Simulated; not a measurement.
Computed with DFT PBE, scalar-relativistic, plane waves, PAW. All cells share a 420 eV cutoff and Γ-centred k meshes spaced at most about 0.3 Å⁻¹ (about 0.25 or finer for metals, 2π included). Collinear spin in cells that started with moments and kept them past the coarse steps, no spin elsewhere.

Each of these unrelaxed guesses is relaxed in cell and atoms within its symmetry. A guess keeps its type if space group and coordination stay and the shape of the cell changes little (axis ratios within about 15 %, angles within 6°); the volume may change.

1. Zr2NbC3

```
CELL_PARAMETERS angstrom
3.98110 0.00000 0.00000
0.00000 3.98110 0.00000
0.00000 0.00000 6.40240
ATOMIC_POSITIONS crystal
Zr 0.00000 0.00000 0.31576
Zr 0.00000 0.00000 0.68424
Nb 0.00000 0.00000 0.00000
C 0.00000 0.50000 0.99158
C 0.50000 0.00000 0.00842
C 0.50000 0.50000 0.00000
```

2. Ni3Pt2 (collinear spin from parallel moments)

```
CELL_PARAMETERS angstrom
2.61098 0.00000 0.00000
-1.30549 2.26118 0.00000
0.00000 0.00000 21.12038
ATOMIC_POSITIONS crystal
Ni 0.33333 0.66667 0.90000
Ni 0.33333 0.66667 0.10000
Ni 0.33333 0.66667 0.50000
Ni 0.66667 0.33333 0.80000
Ni 0.66667 0.33333 0.00000
Ni 0.66667 0.33333 0.20000
Pt 0.33333 0.66667 0.70000
Pt 0.33333 0.66667 0.30000
Pt 0.66667 0.33333 0.40000
Pt 0.66667 0.33333 0.60000
```

3. Nb3C2

```
CELL_PARAMETERS angstrom
3.75521 0.00000 0.00000
-1.87760 3.25211 0.00000
0.00000 0.00000 6.65932
ATOMIC_POSITIONS crystal
Nb 0.66667 0.33333 0.19585
Nb 0.66667 0.33333 0.80415
Nb 0.66667 0.33333 0.50000
C 0.66667 0.33333 0.00000
C 0.00000 0.00000 0.00000
```

4. InSbO

```
CELL_PARAMETERS angstrom
4.28279 0.00000 0.00000
0.00000 4.28279 0.00000
0.00000 0.00000 7.17679
ATOMIC_POSITIONS crystal
In 0.00000 0.50000 0.83000
In 0.50000 0.00000 0.17000
Sb 0.00000 0.00000 0.00000
Sb 0.50000 0.50000 0.00000
O 0.00000 0.50000 0.33000
O 0.50000 0.00000 0.67000
```

Task: Which guesses survive the relaxation?

Result: Guess 2 keeps its type.

```tsv
guess	kept	start group	end group	V start (Å³/atom)	V end	b/a and c/a, end over start	nearest neighbours start	nearest neighbours end
1	no	P-4m2	P-4m2	16.9	15.6	1.00, 1.89	C 4, Nb 6, Zr 1	C 6/8, Nb 8, Zr 2
2	yes	P-6m2	P-6m2	12.5	13.2	1.00, 0.98	Ni 12, Pt 12	Ni 12, Pt 12
3	no	P-6m2	P-6m2	16.3	13.3	1.00, 2.03	C 2/3, Nb 1/2	C 3, Nb 1/8
4	no	P4/nmm	P4/nmm	21.9	21.3	1.00, 1.19	In 4, O 10, Sb 4	In 1, O 1, Sb 4
```

Neighbours count within 15 % of an atom's shortest distance; end groups are read at 0.02 Å (0.05 Å in metals).

Weakly bound directions are ill-defined at this level, which has no dispersion term (InSbO P4/nmm). Spin–orbit coupling, which can matter for Pt and Sb, is left out. A magnetic state wasn't ruled out in cells without spin, among them Zr2NbC3 P-4m2. Another magnetic order may lie lower. Cells relaxed within their symmetry can be saddle points.

In counts of neighbours, a slash parts the counts of unlike sites.

Time and hardware: 4 of the runs behind this (PBE cell relaxation; inputs of 5 to 10 atoms) needed 78 s to 13 min of wall time each, on 1 to 4 threads of various Arm Neoverse and Intel Xeon processors. Launch command of the longest: `dft run input.yaml --threads 4 --pin off --max-ram 8192MiB --backend cpu --events-out ev --progress --plain --runs-dir out`. The hosts were shared with other jobs. The program was a development build.
